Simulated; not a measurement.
Two free-standing sheets computed with a PAW code: CdF2 (2H monolayer, relaxed with r2SCAN, a = 3.284 Å); SiS2 (2H monolayer, relaxed with r2SCAN, a = 3.230 Å). Levels count from the vacuum; they are Kohn-Sham or hybrid levels of free sheets, without interface dipoles, strain from stacking or quasiparticle shifts. Simulated, non-magnetic, generated structures, which need not be known phases.

```
 level  CdF2 valence top (eV)  CdF2 conduction bottom (eV)  SiS2 valence top (eV)  SiS2 conduction bottom (eV)
r2SCAN                 -10.17                        -6.52                  -5.81                        -5.35
 HSE06                 -11.25                        -6.20                  -6.07                        -5.16
  PBE0                 -11.67                        -5.85                  -6.43                        -4.81
```

Task: Work out the band offsets of the pair with HSE06.

Result: Valence offset: -6.07 − (-11.25) = 5.18 eV, with SiS2 on top. Conduction offset: |-6.20 − (-5.16)| = 1.04 eV, with CdF2 lower.

Task: Which type of alignment is that, and where do carriers collect?

Result: Type III: the conduction bottom of CdF2 lies 0.13 eV below the valence top of SiS2, so charge would flow and shift the levels. The levels disagree: r2SCAN type III, HSE06 type III, PBE0 type II.

Task: What is the lattice mismatch?

Result: (3.230 − 3.284)/3.284 = -1.6 %, so a stack forms a moiré pattern or strains both layers.

Task: Do the edges of SiS2 straddle the water redox levels at pH 0, −4.44 and −5.67 eV?

Result: The conduction bottom, -5.16 eV, lies 0.72 eV below H⁺/H₂, and the valence top, -6.07 eV, 0.40 eV below O₂/H₂O: no.

Where an edge lies off the special points, it is a point of the mesh or the k point where a search put PBE's edge or least direct gap, reused for the other functionals, whose own edges may lie a little apart.

The meshes of the hybrids are coarse, so their gaps aren't converged to the digits shown.

Cost: 12 timed runs behind this (inputs of 3 atoms) needed 5.1 to 39 s of wall time each (median 14 s), on 2 threads of AMD EPYC 7R13 (Zen 3), plus one NVIDIA H100 GPU for 8 of the runs. For example: PBE band structure (2 runs), 5.1 to 6.8 s each on 2 threads; r2SCAN relaxation (2 runs), 10 to 15 s each on one NVIDIA H100 GPU, with 2 threads; PBE relaxation (2 runs), 10 to 32 s each on one NVIDIA H100 GPU, with 2 threads; PBE0 single point (2 runs), 35 to 39 s each on one NVIDIA H100 GPU, with 2 threads. This isn't a like-for-like benchmark. The hosts were shared with other jobs. The program was a development build.
